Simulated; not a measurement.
input.yaml

```yaml
crystal:
  lattice:
    - [2.4271453599, 0.0, 0.0]
    - [-1.2135726799, 2.1019695403, 0.0]
    - [0.0, 0.0, 3.912646842]
  atoms:
    - { symbol: Co, position: [0.3333333333, 0.6666666667, 0.25] }
    - { symbol: Co, position: [0.6666666667, 0.3333333333, 0.75] }
hamiltonian:
  xc: r2scan
  pseudopotentials:
    kind: paw
    paw:
      Co: "pseudopotentials/Co.paw"
basis:
  ecutwfc: 500
  fft_grid_basis: typed
kpoints:
  mp_grid: { grid: [9, 9, 5], shift: [0, 0, 0] }
magnetization:
  spin_polarized: false
scf:
  occupations: { method: fermi_dirac, width: 0.1 }
  lower_state_search: "off"
output:
  stress: true
  write_density: true
  write_potential: true
  elf: true
  volumetric_format: npy
```

and its output:

```
Engine: dft, x86_64-unknown-linux-gnu
Pseudopotentials: kind: paw
Pseudopotential: Co, paw, valence charge 17, recommended cutoff 500 eV (meta_gga) 
Functional definition: r2SCAN
  parameter k0 = 0.174
  parameter k1 = 0.065
  parameter a1 = 4.9479
  exchange = r2scan_x(k0 = k0, k1 = k1, a1 = a1)
  correlation = r2scan_c
Crystal: 2 atoms, lattice volume = 19.961 Å³
Basis set: ecut = 500 eV, 537 PW (Γ), exchange–correlation on 72×72×120 points (64 copies of the dense FFT grid, shifted against one another)
Bands: 21, of which v1, the nominal top of the filled ones, is band 17 counted from 1 (16 counted from 0)
Symmetry: 24 space group operations
Space group: P63/mmc (ITA 194), of the structure as read, at distance tolerance 2.7e-5 Å
k-points: 36 of 405
Non-local potential: Co, projectors of the file, l = 0: 3, l = 1: 2, l = 2: 3, l = 3: 1
PAW form: soft (Blöchl's): semilocal exchange-correlation on the pseudo side does not see the compensation charge
PAW frozen core: Co, regenerated for the run's functional (the file was generated under x = pbe(κ = 0.804, μ = 0.2195149727645171), c = pbe(β = 0.06672455060314922))
PAW one-centre angular grid: Co, 590 points (default); XC on 160 Gauss nodes
Initial density: superposition of atomic densities (neutral atoms: chi_scale 0, normalization atom), corrected by the library's trained network
Initial wavefunctions: pseudopotential atomic-orbital guess
Functional: x = r2scan, c = r2scan; τ floored in thin density (d = 2e-4 eV/Å³)
SCF iter   1: F=-10262.115543 eV  HF=-10262.017460 eV  |F-HF|=9.81e-2  |Δ(HF+E_count)|=         —  Δρ=9.11e-3  dr2=5.12e-3  dr2_τ=5.36e-2  ethr=1.77e-3  ⟨swp⟩=4.5  Hψ=2963  notcnv=0
SCF iter   2: F=-10262.113254 eV  HF=-10262.118625 eV  |F-HF|=5.37e-3  |Δ(HF+E_count)|=   1.01e-1  Δρ=1.18e-2  dr2=1.35e-2  dr2_τ=3.55e-4  ethr=1.51e-5  ⟨swp⟩=2.0  Hψ=1944  notcnv=0
SCF iter   3: F=-10262.116186 eV  HF=-10262.118631 eV  |F-HF|=2.44e-3  |Δ(HF+E_count)|=   5.69e-6  Δρ=4.52e-3  dr2=2.01e-3  dr2_τ=1.23e-4  ethr=1.51e-5  ⟨swp⟩=2.0  Hψ=1656  notcnv=0
SCF iter   4: F=-10262.117584 eV  HF=-10262.119093 eV  |F-HF|=1.51e-3  |Δ(HF+E_count)|=   4.62e-4  Δρ=4.76e-3  dr2=2.27e-3  dr2_τ=1.67e-5  ethr=5.90e-6  ⟨swp⟩=2.0  Hψ=1182  notcnv=0
SCF iter   5: F=-10262.118790 eV  HF=-10262.118765 eV  |F-HF|=2.51e-5  |Δ(HF+E_count)|=   3.28e-4  Δρ=3.38e-4  dr2=5.16e-6  dr2_τ=1.54e-6  ethr=5.90e-6  ⟨swp⟩=2.0  Hψ=1191  notcnv=0
SCF iter   6: F=-10262.118797 eV  HF=-10262.118800 eV  |F-HF|=2.41e-6  |Δ(HF+E_count)|=   3.52e-5  Δρ=2.24e-4  dr2=3.92e-6  dr2_τ=4.49e-7  ethr=1.52e-8  ⟨swp⟩=2.6  Hψ=1439  notcnv=0
SCF iter   7: F=-10262.118799 eV  HF=-10262.118799 eV  |F-HF|=2.50e-7  |Δ(HF+E_count)|=   3.94e-7  Δρ=5.03e-5  dr2=3.20e-7  dr2_τ=2.20e-8  ethr=1.15e-8  ⟨swp⟩=2.2  Hψ=1188  notcnv=0
SCF iter   8: F=-10262.118799 eV  HF=-10262.118800 eV  |F-HF|=3.83e-7  |Δ(HF+E_count)|=   3.10e-8  Δρ=6.51e-5  dr2=5.16e-7  dr2_τ=5.50e-9  ethr=2.94e-10  ⟨swp⟩=8.2  Hψ=5166  notcnv=0
SCF iter   9: F=-10262.118799 eV  HF=-10262.118799 eV  |F-HF|=7.84e-8  |Δ(HF+E_count)|=   7.10e-8  Δρ=3.02e-5  dr2=1.11e-7  dr2_τ=2.52e-9  ethr=9.42e-10  ⟨swp⟩=2.5  Hψ=1054  notcnv=0
SCF iter  10: F=-10262.118799 eV  HF=-10262.118799 eV  |F-HF|=1.31e-9  |Δ(HF+E_count)|=   1.71e-8  Δρ=3.97e-6  dr2=2.02e-9  dr2_τ=8.48e-11  ethr=2.94e-10  ⟨swp⟩=7.8  Hψ=4883  notcnv=0
SCF 1 converged in 10 iterations: F = -10262.118799 eV  dr2 = 2.02e-9
SCF converged after 10 iterations
Free energy (F): -10262.118799 eV
Harris-Foulkes:  -10262.118799 eV  (|F-HF|=1.31e-9)
Internal energy: -10261.949534 eV  (E = F + TS)
E sigma→0 (E₀):  -10262.034167 eV
Entropy (-TS):   -0.169266 eV (-84.633 meV/atom)
Fermi energy:    20.423380 eV
--- Per-component energies (eV) ---
  E_band       = -474.149390
  E_kinetic    = 914.893116
  E_local      = -5430.350233  (includes V_loc(G=0)·N_el)
  E_nonlocal   = 910.999987
  E_hartree    = 2289.252427
  E_xc         = -317.063938
  E_vxc        = -462.517788  (∫ρ·V_xc dr)
  E_paw        = -3046.893060  (= ΣΔE_a)
  E_vpaw       = -1015.260989  (= ΣTr[D̂ρ^β])
  E_aug_tail   = 0.000064  (compensation charges beyond the density's cutoff)
  E_vtau       = 29.577237  (kinetic-family band-sum trace: ∫τ·v_τ [+ j·A + Jᵃ·Aᵃ] dr)
  E_ewald      = -5582.197485
  E_core_change = -0.590412  (= ΣΔE_core)
  E_smearing   = -0.169266  (= −TS)
  E_closure    = 0.000000  (closes the sum)
  Σ components = -10262.118799   (vs F -10262.118799, Δ=0.00e0)
--- Stress (GPa, compression-positive) ---
       -0.059108       0.000000       0.000000
        0.000000      -0.059108       0.000000
        0.000000       0.000000       0.515690
  P = ⅓ Tr σ = 0.1325 GPa (1.325 kbar)
--- Band table (eV; the first three rows and the last of 36) ---
  k-point 0: bands = ["-78.2964", "-78.2121", "-40.3407", "-39.9165", "-39.9165", "-39.8673", "-39.8489", "-39.8489", "10.4752", "15.0772", "18.3601", "18.3748", "18.3748", "18.7746", "18.7746", "19.1767", "19.1767", "20.1465", "20.5446", "20.5446", "28.3304"]
  k-point 1: bands = ["-78.2884", "-78.2202", "-40.2963", "-39.9134", "-39.9100", "-39.9100", "-39.8553", "-39.8553", "10.9242", "14.8826", "18.2235", "18.2695", "18.2695", "18.6421", "18.6421", "19.0059", "19.4582", "19.4582", "20.5182", "20.5182", "30.4229"]
  k-point 2: bands = ["-78.2673", "-78.2413", "-40.1793", "-40.0331", "-39.8931", "-39.8931", "-39.8722", "-39.8722", "12.1807", "13.8393", "17.9166", "17.9306", "18.2303", "18.2303", "18.3876", "18.3876", "19.9529", "19.9529", "20.3444", "20.3444", "34.7373"]
  k-point 35: bands = ["-78.1980", "-78.1980", "-40.2182", "-40.2182", "-40.1366", "-40.0921", "-39.9501", "-39.9501", "16.6089", "16.7054", "16.7054", "16.8198", "17.7412", "17.7412", "19.1066", "19.4595", "20.5875", "20.5875", "27.0214", "27.0214", "27.8704"]
```

Launched by

```sh
dft run input.yaml --threads 2 --pin off --max-ram 5120MiB --backend cpu --events-out ev --progress --plain --runs-dir out
```

On 2 threads of AMD EPYC 9R14 (Zen 4) (shared host) this took about 1.5 s of wall time and 2.5 s of CPU time, with 0.38 GiB at the peak.
